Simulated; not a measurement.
**Equation of state of zirconium, bcc**

These are results of an electronic-structure code, DFT, LDA (PW92), plane waves (420 eV) with PAW, scalar-relativistic, not measurements. The PAW files were generated under PBE, with cores re-solved for the functional.

The cell is scaled uniformly from the relaxed one, with fractional coordinates and shape fixed. Energies are extrapolated to zero smearing, pressures are those at the given smearing. Magnetic state: spin not included.

| V (Å³/atom) | E − E₀ (meV/atom) | P (GPa) |
| --- | --- | --- |
| 18.665 | 101.4 | 14.96 |
| 19.514 | 40.4 | 9.05 |
| 20.362 | 8.0 | 4.04 |
| 21.211 | 0.2 | -0.21 |
| 22.059 | 13.2 | -3.80 |
| 22.907 | 43.7 | -6.83 |
| 23.756 | 88.9 | -9.39 |

Question: Fit a third-order Birch-Murnaghan equation.

Answer: V₀ = 21.08 Å³/atom, B₀ = 99 GPa, B₀′ = 3.1.

Run times: 7 timed runs behind this took 2 to 3.5 s of wall time each (median 2.9 s), on 2 threads (processor not recorded). The program was a development build.
